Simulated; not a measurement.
ThP in the rocksalt structure

The computed numbers are results of r²SCAN, scalar-relativistic (no spin polarisation) in a plane-wave PAW code at 500 eV, Γ-centred 10×10×10 mesh, 0.05 eV Gaussian smearing. The datasets are the program's generated set soft_2.

```yaml
crystal:
  lattice:
    - [0.00000, 2.93440, 2.93440]
    - [2.93440, 0.00000, 2.93440]
    - [2.93440, 2.93440, 0.00000]
  atoms:
    - { symbol: Th, position: [0.50000, 0.50000, 0.50000] }
    - { symbol: P, position: [0.00000, 0.00000, 0.00000] }
```

The start was a prototype's sites filled with these elements; the Crystallography Open Database holds the compound in this structure.

The cell is relaxed to zero pressure at this level.

The cell has space group Fm-3m (read at 0.01 Å). In it the stress is 0.00, 0.00, 0.00, 0.00, 0.00, 0.00 GPa and the largest force component 0.000 eV/Å. Each change below starts from this cell, without further relaxation. Stress is in GPa, positive in compression, in the order xx, yy, zz, yz, xz, xy; energies are counted from the cell above and are free energies with the smearing's entropy, which match forces and stress in a metal.

**Question.** What happens when atom 2 (P) is moved by 0.02 Å along z?

**Answer.** The energy changes by 1.5 meV per cell, and the force on it along the shift is -0.155 eV/Å (−F/u = 7.75 eV/Å²). Stress: 0.00, 0.00, 0.04, 0.00, 0.00, 0.00.
```tsv
atom	Fx (eV/Å)	Fy	Fz
Th1	0.000	0.000	0.155
P2	0.000	0.000	-0.155
```
In a harmonic crystal the energy would rise by −½F·u = ½ × 7.75 × 0.02² eV = 1.6 meV, which matches.

**Question.** What stress follows from an engineering strain of -2 % in xy, atoms carried along?

**Answer.** 0.01, 0.01, -0.03, 0.00, 0.00, 0.69 GPa; the energy changes by 2.2 meV per cell.
The change of the stress over the strain gives a clamped-atom stiffness of about 34 GPa for this component.
In a harmonic crystal the energy would rise by V(½Cε² − σ₀ε), with σ₀ the stress of the unstrained cell, = 2.2 meV, which matches.

**Question.** All atoms and the cell are disturbed at random:
```xyz
2
Lattice="-0.0047 2.9151 2.9722 2.9052 0.0123 2.9551 2.9124 2.9052 0.0052" Properties=species:S:1:pos:R:3 pbc="T T T"
Th    2.8364    2.9094    2.9222
P     0.0700    0.0069    0.0441
```
Give the energy change, the stress and the forces.

**Answer.** 120.3 meV per cell; stress 4.39, 2.92, -0.85, -0.28, -0.31, -0.11 GPa.
```
atom  Fx (eV/Å)      Fy      Fz
 Th1      1.178   0.116   0.605
  P2     -1.178  -0.116  -0.605
```

For elements this heavy, spin–orbit coupling would shift levels and gaps; it isn't included here. The cell is a metal with an odd number of electrons, and spin polarisation wasn't tried.

Cost: 4 timed runs behind this (r2SCAN single point; inputs of 2 atoms) took 7.9 to 38 s of wall time each, on 2 threads (processor not recorded). The program was a development build.
